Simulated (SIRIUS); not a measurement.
The system is CuO.

```
CELL_PARAMETERS angstrom
2.83633 0.00000 0.00000
-1.41816 2.45633 0.00000
0.00000 0.00000 2.76811
ATOMIC_POSITIONS crystal
Cu 0.00000 0.00000 0.00000
O 0.66667 0.33333 0.50000
```

Measurements of this composition are mostly on another form, of space group No. 15.

Base run:

- Program: SIRIUS 7.10.0
- Functional: BLYP
- Potentials or basis: PseudoDojo 0.4.1 PBE standard (scalar relativistic)
- Cutoff: 1254 eV
- Density cutoff: 5016 eV
- k mesh: 9 × 9 × 8
- Occupations: fermi-dirac, width 0.05 eV
- Spin: no spin polarisation

Its results: band gap on the k mesh none (metal or under the smearing width); pressure 6.6 GPa.

Problem. After a change of settings the same cell gave: band gap on the k mesh none (metal or under the smearing width); pressure -7.0 GPa. Which change was it?
A. functional from BLYP to AM05; libxc names from ["XC_GGA_X_B88", "XC_GGA_C_LYP"] to ["XC_GGA_X_AM05", "XC_GGA_C_AM05"]
B. functional from BLYP to PBEint; libxc names from ["XC_GGA_X_B88", "XC_GGA_C_LYP"] to ["XC_GGA_X_PBEINT", "XC_GGA_C_PBEINT"]
C. functional from BLYP to RPBE; libxc names from ["XC_GGA_X_B88", "XC_GGA_C_LYP"] to ["XC_GGA_X_RPBE", "XC_GGA_C_PBE"]
D. functional from BLYP to PBE; libxc names from ["XC_GGA_X_B88", "XC_GGA_C_LYP"] to ["XC_GGA_X_PBE", "XC_GGA_C_PBE"]

Solution. B.

Caveats: the potentials were made for another functional, which shifts forces and pressure; an odd number of electrons without spin polarisation forces a metal; a magnetic or distorted state may lie lower; the run has no spin polarisation; semilocal functionals often make such compounds metallic where correlation or magnetic order opens a gap, which also shifts bond lengths.

Not every run made on this cell is shown here.

Time and hardware: 10 timed runs behind this (inputs of 2 atoms) took 51 to 52 s of wall time each (median 51 s), on one thread of Arm Neoverse V1. Among them: PBEint single point, 51 s; AM05 single point, 51 s; PBEsol single point, 51 s; BLYP single point, 51 s; PBE single point, 51 s; RPBE single point, 52 s. This isn't a like-for-like benchmark. The hosts were shared, so the times are rough.
